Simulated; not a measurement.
# Run on CoF2

System: CoF2, 6 atoms in the cell.

Input (lattice in Å, positions in fractions of it)
```yaml
crystal:
  lattice:
    - [4.695, 0, 0]
    - [0, 4.695, 0]
    - [0, 0, 3.18]
  atoms:
    - { symbol: Co, position: [0, 0, 0], spin: 3 }
    - { symbol: Co, position: [0.5, 0.5, 0.5], spin: -3 }
    - { symbol: F, position: [0.303, 0.303, 0] }
    - { symbol: F, position: [0.697, 0.697, 0] }
    - { symbol: F, position: [0.803, 0.197, 0.5] }
    - { symbol: F, position: [0.197, 0.803, 0.5] }
kpoints:
  mp_grid: { grid: [4, 4, 6] }
hamiltonian:
  xc: pbe
  pseudopotentials: { kind: paw, source: dft }
scf:
  occupations: { method: fixed }
  convergence: { dr2_threshold: "1e-9 eV" }
  max_iter: 300
output:
  forces: true
  stress: true
  eigenvalues: true
magnetization:
  spin_polarized: true
```

All numbers below come from PBE, plane waves, PAW datasets (earlier set, tuned by hand).

Output, in brief

```json
{
  "Plane-wave cutoff used": "1050 eV",
  "Pressure": "3.10 GPa",
  "Largest force": "0.027 eV/Å on F3 and F4 and F5 and F6",
  "Net moment": "0.00 μB",
  "Gap on the mesh": "0.56 eV",
  "Valence electrons": "62",
  "Irreducible k-points": "28",
  "CPU time": "about 120 core-seconds on a shared host"
}
```

| atom | Fx (eV/Å) | Fy (eV/Å) | Fz (eV/Å) | moment (μB) |
| --- | --- | --- | --- | --- |
| Co1 | 0.000 | 0.000 | 0.000 | 2.51 |
| Co2 | 0.000 | 0.000 | 0.000 | -2.51 |
| F3 | -0.019 | -0.019 | 0.000 | -0.03 |
| F4 | 0.019 | 0.019 | 0.000 | -0.03 |
| F5 | -0.019 | 0.019 | 0.000 | 0.03 |
| F6 | 0.019 | -0.019 | 0.000 | 0.03 |
Site moments are counted near each atom and needn't add up to the net moment.

Stress tensor in GPa, compression positive:
```
2.87 0.00 0.00
0.00 2.87 0.00
0.00 0.00 3.56
```

The stress includes the program's correction for the finite plane-wave basis.

A gap read on the mesh is an upper bound of this method's gap, since the mesh can miss a band edge. The k-mesh is modest, so these values aren't fully converged in k. One magnetic order was tried; another may lie lower. Semilocal functionals give gaps that mostly lie well below measured ones.
